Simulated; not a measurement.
The elements of this relaxed trial crystal are hidden behind letters.

```
lattice vectors (Å)
   3.1134    0.0000    0.0000
  -1.5567    2.6963    0.0000
   0.0000    0.0000   10.7452
fractional positions
X 0.6667 0.3333 0.5000
X 0.3333 0.6667 0.7560
X 0.3333 0.6667 0.2440
Z 0.6667 0.3333 0.0000
Q 0.0000 0.0000 0.6275
Q 0.0000 0.0000 0.1184
Q 0.0000 0.0000 0.8816
Q 0.0000 0.0000 0.3725
```

Computed with an electronic-structure code, DFT PBE, scalar-relativistic, plane waves, PAW. The final run on the 8-atom cell used 420 eV, a Γ-centred 12×12×4 mesh, 0.10 eV smearing and no spin polarisation.

- Space group: P-6m2 (No. 187)
- Conventional cell: a = 3.113 Å, c = 10.745 Å
- Volume per atom: 11.27 Å³
- Density: 11.77 g/cm³
- Energy over the elements: −1.60 eV/atom
- Gap on the 12×12×4 mesh of the 8-atom cell: 0 eV (a metal)

Energies are uncorrected and count from the elements' standard states at the same level.

Problem. X is a d-block element of period 6, Z is a d-block element of period 4 and Q is a p-block element of period 2. Which elements are they?

Solution. X = Hf, Z = Ti, Q = N, so the formula is Hf3TiN4. Density times volume gives a mean mass of 11.77 × 11.27/1.6605 = 79.9 u per atom, and this set has 79.9 u. Around Hf on a site of symmetry -6m2 lie 6 N at 2.26 Å and 12 Hf at 3.11–3.29 Å; Ti has 6 N at 2.20 Å, 6 Ti at 3.11 Å and 6 Hf at 3.18 Å; around N on its first site lie 6 Hf at 2.26–2.27 Å and 2 N at 2.73–2.74 Å; 2 more sites not described. Other sets within the hints have nearly the same mass, so mass alone doesn't settle it; this one was computed.

These runs have no spin–orbit coupling, which can matter for Hf. A structure relaxed within its symmetry needn't be a true minimum. Another cell of Hf3TiN4 relaxed alike, in P4/mmm, lies 58 meV/atom lower, so this cell isn't the stable form at this level.

Wall-clock times with 8 atoms in the input, where recorded: PBE single point, 2 min; PBE cell relaxation (3 runs), 5.7 to 9.8 min each. They ran on one thread of Intel Xeon at 2.5 GHz (Skylake/Cascade Lake). Launch command: `dft run input.yaml --threads 1 --pin off --max-ram 2560MiB --backend cpu --events-out ev --progress --plain --runs-dir out`. Each time covers all that its run computed. The hosts were shared, so the times are rough. The program was a development build.
